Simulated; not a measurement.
Theory: DFT PBE, scalar-relativistic, plane waves, PAW. All cells share a 420 eV cutoff and Γ-centred k meshes spaced at most about 0.3 Å⁻¹ (about 0.25 or finer for metals, 2π included). No spin polarisation.

All energies are static (0 K, no zero-point motion).

Two forms of Be4ZnTe were relaxed alike.

A.

```
CELL_PARAMETERS angstrom
2.15261 -5.46019 0.00000
2.15261 5.46019 0.00000
0.00000 0.00000 3.77653
ATOMIC_POSITIONS crystal
Be 0.76434 0.23566 0.00000
Be 0.23566 0.76434 0.00000
Be 0.50000 0.00000 0.50000
Be 0.00000 0.50000 0.50000
Zn 0.50000 0.50000 0.50000
Te 0.00000 0.00000 0.00000
```

B.

```
CELL_PARAMETERS angstrom
2.14457 -5.33450 0.00000
2.14457 5.33450 0.00000
0.00000 0.00000 3.78744
ATOMIC_POSITIONS crystal
Be 0.24494 0.75506 0.00000
Be 0.75506 0.24494 0.00000
Be 0.00000 0.50000 0.50000
Be 0.50000 0.00000 0.50000
Zn 0.50000 0.50000 0.00000
Te 0.00000 0.00000 0.50000
```

Task: Which placement of the atoms is lower in energy, and by how much?

Result: A is lower, by 15 meV/atom. The two share one framework of sites and differ in which element sits where. A has space group Cmmm (No. 65), 14.8 Å³/atom and no gap on its mesh; B has space group Cmmm (No. 65), 14.4 Å³/atom and no gap. Counting Be or Zn atoms around Te (for each partner element, those within 1.25 times its shortest distance or 1.15 times the sum of covalent radii, where it is the nearest in units of that sum or under 1.3), A has Te 6 and B has Te 12. Even the lower one lies +0.33 eV/atom against the reference forms of the elements (uncorrected), so neither is stable at this level. In A, Be on a site of symmetry m2m has 6 Be at 2.18 Å and 1 Te at 2.57 Å; Zn has 4 Te at 2.86 Å, 4 Be at 2.93 Å and 4 Be at 3.45 Å; Te is surrounded by 2 Be at 2.57 Å and 4 Zn at 2.86 Å; 1 more site not described. In B, Be on a site of symmetry m2m is surrounded by 6 Be at 2.15–2.18 Å, 1 Zn at 2.72 Å and 2 Te at 3.23 Å; Zn is surrounded by 2 Be at 2.72 Å and 4 Te at 2.86 Å; Te has 4 Zn at 2.86 Å, 4 Be at 2.87 Å and 4 Be at 3.23 Å; 1 more site not described. Both come from invented guesses. The lowest form computed isn't among them: it has space group Cm (No. 8), 14.6 Å³/atom and lies 197 meV/atom below the best shown.

For metals, differences of a few meV/atom aren't resolved. Spin–orbit coupling, which can matter for Te, is left out.
